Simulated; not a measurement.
All numbers below come from an electronic-structure code, DFT PBE, scalar-relativistic, plane waves, PAW. Settings: cutoff 420 eV, Γ-centred meshes spaced at most about 0.3 Å⁻¹, and about 0.25 Å⁻¹ or finer for metals (2π included), Gaussian smearing. No spin polarisation.

Temperature and zero-point effects are left out.

Two relaxed structures of Ca₃ZrN₃:

A.

```cif
data_structure
_symmetry_space_group_name_H-M 'Pm-3m'
_symmetry_Int_Tables_number 221
_cell_length_a 4.7948
_cell_length_b 4.7948
_cell_length_c 4.7948
_cell_angle_alpha 90.000
_cell_angle_beta 90.000
_cell_angle_gamma 90.000
_cell_volume 110.24
loop_
_atom_site_label
_atom_site_type_symbol
_atom_site_symmetry_multiplicity
_atom_site_Wyckoff_symbol
_atom_site_fract_x
_atom_site_fract_y
_atom_site_fract_z
_atom_site_occupancy
Ca1 Ca 3 c 0.00000 0.50000 0.50000 1
Zr1 Zr 1 a 0.00000 0.00000 0.00000 1
N1 N 3 d 0.50000 0.00000 0.00000 1
```

B.

```cif
data_structure
_symmetry_space_group_name_H-M 'P3m1'
_symmetry_Int_Tables_number 156
_cell_length_a 6.7126
_cell_length_b 6.7126
_cell_length_c 3.1118
_cell_angle_alpha 90.000
_cell_angle_beta 90.000
_cell_angle_gamma 120.000
_cell_volume 121.43
loop_
_atom_site_label
_atom_site_type_symbol
_atom_site_symmetry_multiplicity
_atom_site_Wyckoff_symbol
_atom_site_fract_x
_atom_site_fract_y
_atom_site_fract_z
_atom_site_occupancy
Ca1 Ca 3 d 0.51197 0.48803 0.91378 1
Zr1 Zr 1 a 0.00000 0.00000 0.13586 1
N1 N 3 d 0.84194 0.15806 0.45027 1
```

Task: Which form is favoured at zero pressure, and by what margin per atom?

Result: A is lower, by 170 meV/atom. A has space group Pm-3m (No. 221), 15.7 Å³/atom and no gap on its mesh; B has space group P3m1 (No. 156), 17.3 Å³/atom and no gap. Counting N atoms around Ca and Zr (those within 1.25 times the shortest such distance or 1.15 times the sum of covalent radii; a plus sign parts nearer from farther groups), A has Ca 4, Zr 6 and B has Ca 4, Zr 3+3. The denser one is the lower, and pressure would at first widen the difference. In A, around Ca lie 4 N at 2.40 Å, 4 Zr at 3.39 Å and 8 Ca at 3.39 Å; around Zr lie 6 N at 2.40 Å and 12 Ca at 3.39 Å; N has 2 Zr at 2.40 Å and 4 Ca at 2.40 Å. In B, Ca has 4 N at 2.41–2.55 Å, 4 Ca at 3.11–3.12 Å and 2 Zr at 3.43 Å; Zr has 3 N at 2.08 Å, 3 N at 2.82 Å, 2 Zr at 3.11 Å and 6 Ca at 3.43 Å; N is surrounded by 1 Zr at 2.08 Å and 4 Ca at 2.41–2.55 Å. Both come from invented guesses.

A magnetic state wasn't ruled out in cells without spin, among them Pm-3m, P3m1. Cells relaxed within their symmetry can be saddle points.
